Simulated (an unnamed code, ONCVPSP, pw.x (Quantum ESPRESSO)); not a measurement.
**pw.x on fcc W: one setting changed**

Potential: optimised norm-conserving Vanderbilt (ONCV), ONCVPSP 4.0.1.1 (patched build), PBE; core [Kr] 4d10 4f14, reference 5s2 5p6 5d4.5 6s1.5; waves: 5s+6s: rc 2.05 bohr, ncon 4, nbas 7, qcut 4.4 1/bohr, 2 projectors; 5p: rc 1.75 bohr, ncon 5, nbas 9, qcut 9.5 1/bohr, 2 projectors, debl 1.5 Ha; 5d: rc 2.40 bohr, ncon 4, nbas 9, qcut 6.3 1/bohr, 2 projectors, debl 3.6 Ha; local part: polynomial inside 1.40 bohr (lpopt 5, dvloc0 0 Ha); core correction: Teter function, fcfact 5, rcfact 1.55. In the p channel the program set the typed energies aside and used -1.553, 0.250 Ha.

The reference run (k-mesh 14³, cutoffs 85/340 Ry, Fermi–Dirac 0.01 Ry, mixing_beta 0.4, conv_thr 1e-9, no spin) gives -2.77 GPa at 16.478 Å³/atom, where all-electron LAPW gives -0.06 GPa. This run, with its own iteration cap, changes ecutwfc (ecutrho with it) to 8, a wrong or extreme entry chosen on purpose.

```
&control
  calculation='scf', prefix='x', pseudo_dir='./', outdir='./tmp', tstress=.true., disk_io='none'
/
&system
  ibrav=0, nat=1, ntyp=1, ecutwfc=8, ecutrho=32, nbnd=15,
  occupations='smearing', smearing='fd', degauss=0.01
/
&electrons
  conv_thr=1e-09, mixing_beta=0.4, electron_maxstep=70
/
ATOMIC_SPECIES
W 1.0 W.UPF
CELL_PARAMETERS angstrom
  0.00000000 2.01972156 2.01972156
  2.01972156 0.00000000 2.01972156
  2.01972156 2.01972156 0.00000000
ATOMIC_POSITIONS crystal
W 0.0000 0.0000 0.0000
K_POINTS automatic
14 14 14 0 0 0
```

```bash
pw.x < W.scf.in > W.scf.out
```

Task: How does the run end?

Result: It converges in 8 iterations; the free energy moves by +86.35 eV/atom and the pressure by -1467.96 GPa. The result is not a property of the crystal.

```
Message from routine setup:
     using ibrav=0 with symmetry is DISCOURAGED, use correct ibrav instead
     lattice parameter (alat)  =       5.3977  a.u.
     unit-cell volume          =     111.1991 (a.u.)^3
     number of electrons       =        14.00
     number of Kohn-Sham states=           15
     kinetic-energy cutoff     =       8.0000  Ry
     charge density cutoff     =      32.0000  Ry
     scf convergence threshold =      1.0E-09
     Exchange-correlation= PBE
     number of k points=   104  Fermi-Dirac smearing, width (Ry)=  0.0100
     iteration #  1     ecut=     8.00 Ry     beta= 0.40
     total energy              =    -151.80929463 Ry
     estimated scf accuracy    <       2.15941390 Ry
     iteration #  2     ecut=     8.00 Ry     beta= 0.40
     total energy              =    -151.44905553 Ry
     estimated scf accuracy    <       0.54702406 Ry
     iteration #  3     ecut=     8.00 Ry     beta= 0.40
     total energy              =    -151.52092494 Ry
     estimated scf accuracy    <       0.01058512 Ry
     iteration #  4     ecut=     8.00 Ry     beta= 0.40
     total energy              =    -151.52103111 Ry
     estimated scf accuracy    <       0.00012437 Ry
     iteration #  5     ecut=     8.00 Ry     beta= 0.40
     total energy              =    -151.52103500 Ry
     estimated scf accuracy    <       0.00000844 Ry
     iteration #  6     ecut=     8.00 Ry     beta= 0.40
     total energy              =    -151.52103513 Ry
     estimated scf accuracy    <       0.00000003 Ry
     iteration #  7     ecut=     8.00 Ry     beta= 0.40
     total energy              =    -151.52103513 Ry
     estimated scf accuracy    <          7.3E-09 Ry
     iteration #  8     ecut=     8.00 Ry     beta= 0.40
     the Fermi energy is    24.7568 ev
!    total energy              =    -151.52103513 Ry
     estimated scf accuracy    <          1.0E-11 Ry
     smearing contrib. (-TS)   =      -0.00326650 Ry
     The total energy is F=E-TS. E is the sum of the following terms:
     one-electron contribution =      -6.24573538 Ry
     hartree contribution      =      10.12077232 Ry
     xc contribution           =     -37.66962620 Ry
     ewald contribution        =    -117.72317937 Ry
     convergence has been achieved in   8 iterations
          total   stress  (Ry/bohr**3)                   (kbar)     P=   -14707.29
     Message from routine punch:
     Nothing written, as per user request (disk_io='none')
```

The run took about 1.2 s on one core of a shared host (Neoverse-V1, 32 threads, 247 GiB, load 16).

Quantum ESPRESSO was version 7.5.
